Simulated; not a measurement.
# Trial structures of MgAgH₃

MgAgH₃ was placed in 6 structures, borrowed from other compounds or built from prototypes, and relaxed with PBEsol and then r2SCAN+rVV10, symmetry kept. Energies are static, from a final single point; gaps are the least over its mesh and special points. All cells are spin-unpolarised, without nuclear motion, and some may be hypothetical.

| start | ends in | volume (Å³/atom) | energy, r2SCAN+rVV10 (meV/atom) | gap, r2SCAN+rVV10 (eV) | shaken (PBEsol) |
| --- | --- | --- | --- | --- | --- |
| CsInF3 type (No. 225) | Pm-3m | 10.39 | 349 | metal | not tested |
| SrTiO3 type (No. 140) | I4/mcm | 10.41 | 220 | metal | not tested |
| NaNbO3 type (No. 161) | R-3c | 10.62 | 0 | 1.52 | not tested |
| NaNbO3 type (No. 148) | R-3 | 10.58 | 19 | 2.03 | not tested |
| KZnF3 type (No. 221) | Pm-3m | 10.37 | 354 | metal | falls 197 meV |
| NaFeF3 type (No. 63) | Cmcm | 9.72 | 58 | 0.93 | not tested |

Energies count from the lowest cell; the last column tells what a randomly displaced small cell does when relaxed without symmetry, which tests only the distortions that fit it.

Of the symmetric cells the lowest is the one started from NaNbO3 type (No. 161), which ends in R-3c (No. 167), 19 meV an atom below the next (NaNbO3 type (No. 148)). Other structures, not tried here, could lie lower.

The cells shaken are PBEsol's, whose volumes can differ from those tabled by ten per cent. The falls are PBEsol's, in meV an atom on the shaken cell's own mesh; a cell that falls isn't a minimum, and its place in the table may change once it distorts.

The cells in order of energy (the first three):
- NaNbO3 type (No. 161): R-3c, 10.62 Å³ an atom. Around Mg lie 6 H at 2.02 Å; around Ag lie 3 H at 1.80 Å; around H lie 1 Ag at 1.80 Å and 2 Mg at 2.02 Å.
- NaNbO3 type (No. 148): R-3, 10.58 Å³ an atom. Around Mg lie 6 H at 1.95–2.00 Å; around Ag lie 3 H at 1.90 Å; around H lie 1 Ag at 1.90 Å and 2 Mg at 1.95–2.00 Å.
- NaFeF3 type (No. 63): Cmcm, 9.72 Å³ an atom. Mg is surrounded by 6 H at 2.00–2.11 Å; Ag is surrounded by 6 H at 2.03–2.10 Å; H is surrounded by 2 Mg at 2.00 Å and 2 Ag at 2.03 Å; H is surrounded by 2 Ag at 2.10 Å and 2 Mg at 2.11 Å.

The lowest symmetric cell:
```xyz
10
Lattice="2.5047 1.4461 4.8856 -2.5047 1.4461 4.8856 0.0000 -2.8922 4.8856" Properties=species:S:1:pos:R:3 pbc="T T T"
Mg    0.0000    0.0000   10.1762
Mg    0.0000    0.0000    2.8478
Ag    0.0000    0.0000   13.8405
Ag    0.0000    0.0000    6.5120
H     0.8994    1.5579    6.5120
H    -1.7989    0.0000    6.5120
H     0.8994   -1.5579    6.5120
H     1.6052    0.1118    8.9548
H    -0.7058   -1.4461    8.9548
H    -0.8994    1.3343    8.9548
```

Spin-orbit coupling is left out.

Wall time of the runs with 5 to 10 atoms in the input: r2SCAN+rVV10 single point (6 runs), 5 to 17 s each; PBEsol relaxation (7 runs), 5.1 s to 5.3 min each; r2SCAN+rVV10 relaxation (6 runs), 9.9 to 71 s each. They ran on 2 to 4 threads of Arm Neoverse V1 or Arm Neoverse V2. Launch command of the longest: `dft run input.yaml --threads 2 --pin off --max-ram 2211MiB --backend cpu --events-out ev --progress --plain --runs-dir out`. Each time covers all that its run computed. The hosts were shared with other jobs. The program was a development build.
